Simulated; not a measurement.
# Kick test of a cell of BeF2

The structure comes from a generated guess, relaxed at this level; another structure or a mixture of phases may lie lower.

Level of theory: DFT PBE, scalar-relativistic, plane waves, PAW. Cutoff 420 eV; k points 4×4×4 on the computed 24-atom cell (Γ-centred); Gaussian smearing, width 0.02 eV; no spin polarisation.

The cell below (24 atoms, space group Im-3 (No. 204)) is relaxed within its symmetry.

```cif
data_structure
_symmetry_space_group_name_H-M 'P 1'
_symmetry_Int_Tables_number 1
_cell_length_a 8.3190
_cell_length_b 8.3190
_cell_length_c 8.3190
_cell_angle_alpha 109.471
_cell_angle_beta 109.471
_cell_angle_gamma 109.471
_cell_volume 443.19
loop_
_atom_site_label
_atom_site_type_symbol
_atom_site_fract_x
_atom_site_fract_y
_atom_site_fract_z
_atom_site_occupancy
Be1 Be 0.31382 0.31382 0.31382 1
Be2 Be 0.00000 0.00000 0.68618 1
Be3 Be 0.00000 0.68618 0.00000 1
Be4 Be 0.68618 0.00000 0.00000 1
Be5 Be 0.68618 0.68618 0.68618 1
Be6 Be 0.00000 0.00000 0.31382 1
Be7 Be 0.00000 0.31382 0.00000 1
Be8 Be 0.31382 0.00000 0.00000 1
F1 F 0.50000 0.50000 0.50000 1
F2 F 0.18382 0.19211 0.37594 1
F3 F 0.19211 0.37594 0.18382 1
F4 F 0.37594 0.18382 0.19211 1
F5 F 0.81618 0.80789 0.62406 1
F6 F 0.00000 0.00000 0.50000 1
F7 F 0.99171 0.18382 0.80789 1
F8 F 0.19211 0.00829 0.81618 1
F9 F 0.80789 0.62406 0.81618 1
F10 F 0.00829 0.81618 0.19211 1
F11 F 0.00000 0.50000 0.00000 1
F12 F 0.18382 0.80789 0.99171 1
F13 F 0.62406 0.81618 0.80789 1
F14 F 0.80789 0.99171 0.18382 1
F15 F 0.81618 0.19211 0.00829 1
F16 F 0.50000 0.00000 0.00000 1
```

For the test it was strained at random (σ = 1.5 % a component), the atoms were moved at random (σ = 0.10 Å), and all was relaxed again on a coarse 2×2×2 mesh (in the run’s order of axes) with 0.10 eV smearing, with no symmetry imposed.

Question: Is the structure stable against such a distortion?

Answer: It returns, within 1 meV/atom of the unmoved cell on that mesh and with the same symmetry when read at 0.1 Å (P1 at 0.01 Å, so small strains and shifts remain). No instability shows in this cell; modes of other wave vectors, which need another repeat, aren't tested.

Wall time of the runs with 24 atoms in the input, where recorded: PBE single point, 5.7 s; PBE cell relaxation (2 runs), 2.3 to 4.6 min each. They ran on one thread of Arm Neoverse V1. Launch command: `dft run input.yaml --threads 1 --pin off --max-ram 2560MiB --backend cpu --events-out ev --progress --plain --runs-dir out`. The times give a sense of scale, and aren't a controlled comparison. The hosts were shared with other jobs. The program was a development build.
